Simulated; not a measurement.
## Two states of Co2GeW

```
CELL_PARAMETERS angstrom
5.95328 0.00000 0.00000
-0.05339 -4.12472 0.00000
0.00000 0.00000 23.10176
ATOMIC_POSITIONS crystal
Co 0.00421 0.24925 0.36972
Co 0.51168 0.75403 0.45515
Co 0.02846 0.21782 0.54533
Co 0.52128 0.71311 0.63008
Co 0.50297 0.22007 0.36903
Co 0.00873 0.71626 0.45078
Co 0.54191 0.22959 0.53766
Co 0.02344 0.70187 0.63206
W 0.75589 0.76073 0.36794
W 0.25313 0.24052 0.45615
W 0.76313 0.73700 0.54658
W 0.27982 0.23311 0.62920
Ge 0.24073 0.74431 0.37092
Ge 0.76350 0.25062 0.45494
Ge 0.27594 0.72818 0.54257
Ge 0.77994 0.22235 0.63168
```

The numbers come from plane-wave PAW DFT: PBE, dipole correction along c with an applied field of -0.048 V/Å, 420 eV, 3×5×1 (shifted by 0.5, 0, 0 steps) k points, cold occupations (width 0.1758 eV). Nothing was relaxed.

State A: no moments (no spin polarisation). State B: Co2 down, Co3 up, Co6 down, Co7 down, Co8 down (collinear spin).

Q: Compare the two self-consistent states.

A: State B is lower by 4.6 meV an atom at zero smearing; in free energy at this smearing B lies -3.8 meV an atom from A. So small a gap isn't resolved on this mesh where a state is a metal.

| state | free energy (meV/atom) | largest moment in a small sphere (μB) | net moment (μB/cell) | gap on mesh (eV) | pressure (GPa) | largest force (eV/Å) |
| --- | --- | --- | --- | --- | --- | --- |
| A | 3.8 | 0.00 | 0.00 | metal | -1.2 | 1.98 |
| B | 0.0 | 0.88 | 2.16 | metal | -1.0 | 2.00 |

Origin: a slab in vacuum, so it need not be a known compound. Caveats: the exchange-correlation potential is rough where the density is thin; the k mesh is coarse if the cell is a metal; atoms or cell far from equilibrium; wide smearing; stress is the mean over slab and vacuum.

Cost: of two timed runs behind this (inputs of 16 atoms), the shorter took 84 s of wall time and the longer 2.9 min, on 4 threads (processor not recorded). The program was a development build.
